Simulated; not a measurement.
Method: DFT PBE, scalar-relativistic, plane waves, PAW. Settings: cutoff 420 eV, Γ-centred meshes spaced at most about 0.3 Å⁻¹, and about 0.25 Å⁻¹ or finer for metals (2π included), Gaussian smearing. No spin polarisation in the final relaxations.

All energies are static (0 K, no zero-point motion).

Two relaxed structures of Cu2Hg:

A. Space group P4_2/mnm (No. 136), tetragonal, a = 5.250 Å, c = 4.677 Å. Around Cu lie 1 Cu at 2.37 Å and 3 Hg at 2.53–2.62 Å; Hg is surrounded by 6 Cu at 2.53–2.62 Å.

B. Space group Fd-3m (No. 227), cubic, a = 7.166 Å. Cu has 6 Cu at 2.53 Å and 6 Hg at 2.97 Å; Hg is surrounded by 12 Cu at 2.97 Å and 4 Hg at 3.10 Å.

Task: Which form is favoured at zero pressure, and by what margin per atom?

Result: B is lower, by 0.51 eV/atom. A has space group P4_2/mnm (No. 136), 21.5 Å³/atom and no gap on its mesh; B has the cubic Laves (C15) type, space group Fd-3m (No. 227), 15.3 Å³/atom and no gap. Counting all near atoms (those within 1.25 times the shortest distance at each site; a plus sign parts nearer from farther groups), A has Cu 4, Hg 6 and B has Cu 6+6, Hg 16. The denser one is the lower, and pressure would at first widen the difference. Even the lower one lies +0.12 eV/atom against the reference forms of the elements (uncorrected), so neither is stable at this level. Both come from invented guesses.

These runs have no spin–orbit coupling, which can matter for Hg. Cells relaxed within their symmetry can be saddle points.

Time and hardware: of two of the runs behind this (PBE cell relaxation; inputs of 6 atoms), the shorter took 63 s of wall time and the longer 3.8 min, on one thread of Arm Neoverse V1. Launch command: `dft run input.yaml --threads 1 --pin off --max-ram 2560MiB --backend cpu --events-out ev --progress --plain --runs-dir out`. The hosts were shared, so the times are rough. The program was a development build.
